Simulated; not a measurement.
## Calculated ¹⁷O NMR of the central transition for ReH₄NO₄

Cell: an entry of the Crystallography Open Database (COD; perhaps a calculated or model structure), its atoms then relaxed with PBE in this cell.

```cif
data_ReH4NO4
_symmetry_space_group_name_H-M 'I4_1/a:1'
_symmetry_Int_Tables_number 88
_cell_length_a 6.0009
_cell_length_b 6.0009
_cell_length_c 12.3989
_cell_angle_alpha 90.000
_cell_angle_beta 90.000
_cell_angle_gamma 90.000
loop_
_atom_site_label
_atom_site_type_symbol
_atom_site_symmetry_multiplicity
_atom_site_Wyckoff_symbol
_atom_site_fract_x
_atom_site_fract_y
_atom_site_fract_z
Re Re 4 b 0.5000 0.0000 0.2500
H H 16 f 0.9547 0.3684 0.2995
N N 4 a 0.0000 0.5000 0.2500
O O 16 f 0.7053 0.1200 0.1695
```

One atom of each set is listed; the run and its k-mesh use a cell of 20 atoms with edges of 7.51, 7.51, 7.51 Å.

The numbers come from a DFT calculation (r2SCAN, plane waves and PAW, scalar-relativistic, 500 eV cutoff, Γ-centred 5×5×5 k-points, Fermi–Dirac smearing 0.02 eV).

¹⁷O has I = 5/2 and Q = -25.58 mb (Pyykkö 2018); at 21.1 T its Larmor frequency is ν₀ = 121.8 MHz. Only the quadrupole interaction is simulated: positions count from each site's isotropic chemical shift, and J coupling is left out, as are shift anisotropy and dipolar coupling, which fast spinning averages.

Question: Give C_Q, η, the quadrupolar product P_Q = |C_Q|(1 + η²/3)^½, the second-order isotropic shift and the breadth of the pattern (fast magic-angle spinning) for each O site.

Answer: 

```csv
site,first shell,C_Q (MHz),η,P_Q (MHz),δ_QIS (ppm),breadth (kHz)
O,1 Re at 1.74 Å; also 2 H at 1.84–2.66 Å,-2.05,0.14,2.06,-1.71,0.464
```

δ_QIS = −(ν_Q²/30ν₀²)[I(I+1) − 3/4](1 + η²/3) × 10⁶ ppm with ν_Q = 3|C_Q|/[2I(2I−1)]; it falls as 1/B₀² in ppm, and the breadth as 1/B₀ in kHz.

At O V_zz points along its bond to Re (within 4°).

The largest force is 0.7 eV/Å, so the atoms aren't at the calculated equilibrium and relaxing them would move these values. Without spin–orbit coupling the gradients at and beside Re can be off by some per cent, at some sites by more.

Hardware: 1 thread of Arm Neoverse V2 (aarch64; 8 cores open to the job, memory cap 2.5 GiB, no GPU), a shared host with a load of 0.2 a core. Wall time 47 s, CPU time 47 s, peak memory 1.6 GiB.
